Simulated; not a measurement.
**Optical constants of CaZnNF**

These are results of an electronic-structure code, DFT PBEsol, scalar-relativistic, plane waves, PAW, not measurements. Plane waves to 420 eV; Γ-centred k mesh 12×12×12; Gaussian smearing of 0.01 eV. No spin polarisation.

The cell, relaxed at this level:
```xyz
4
Lattice="1.6866 0.9738 5.7255 -1.6866 0.9738 5.7255 0.0000 -1.9475 5.7255" Properties=species:S:1:pos:R:3 pbc="T T T"
Ca    0.0000    0.0000   12.7975
Zn    0.0000    0.0000    4.9688
N     0.0000    0.0000   -0.1858
F     0.0000    0.0000    8.1841
```

The cell was built by swapping an element in a database structure (itself possibly hypothetical) and relaxing; it need not be the stable form of this composition.

Independent-particle response (no local fields, no excitons) on a 18×18×18 mesh, broadened by 0.1 eV. Light polarised along y. The bands above those solved add 0.17 to ε₁ at zero frequency; that share is added as a constant.

Q: Tabulate ε₁ and ε₂ against photon energy.

A:
```tsv
E (eV)	ε₁	ε₂
0.2	5.44	0.00
0.5	5.50	0.00
0.8	5.64	0.00
1.1	5.94	0.00
1.4	6.52	0.76
1.7	6.01	1.23
2.0	5.78	1.30
2.3	5.72	1.35
2.6	5.60	1.60
2.9	5.41	1.27
3.2	5.77	0.94
3.5	6.56	0.72
3.8	8.17	0.71
4.1	12.16	3.40
4.4	9.45	9.31
4.7	0.46	11.41
5.0	1.23	5.37
5.3	0.17	6.38
5.6	-0.06	3.31
5.9	1.07	2.37
6.2	1.80	2.21
6.5	2.54	2.23
6.8	2.78	3.03
7.1	2.55	3.30
7.4	2.40	3.52
7.7	2.34	3.46
8.0	1.88	4.48
8.3	0.93	3.86
8.6	0.90	3.00
8.9	0.90	3.09
9.2	0.39	3.03
9.5	0.38	2.44
9.8	0.57	1.92
10.1	1.34	2.34
10.4	0.89	2.32
10.7	0.81	2.49
```

Q: Where is the highest local maximum of ε₂ between 0.3 and 11 eV?

A: At 4.6 eV, where ε₂ = 13.2.

Q: How do the static value and the gaps compare?

A: ε₁(0) = 5.42; on the self-consistent k mesh the Kohn–Sham gap is 1.29 eV and the least direct gap 1.30 eV.

Cost: 1 run of about 4 core-minutes, on Intel Xeon 6975P-C (Granite Rapids) (shared hosts).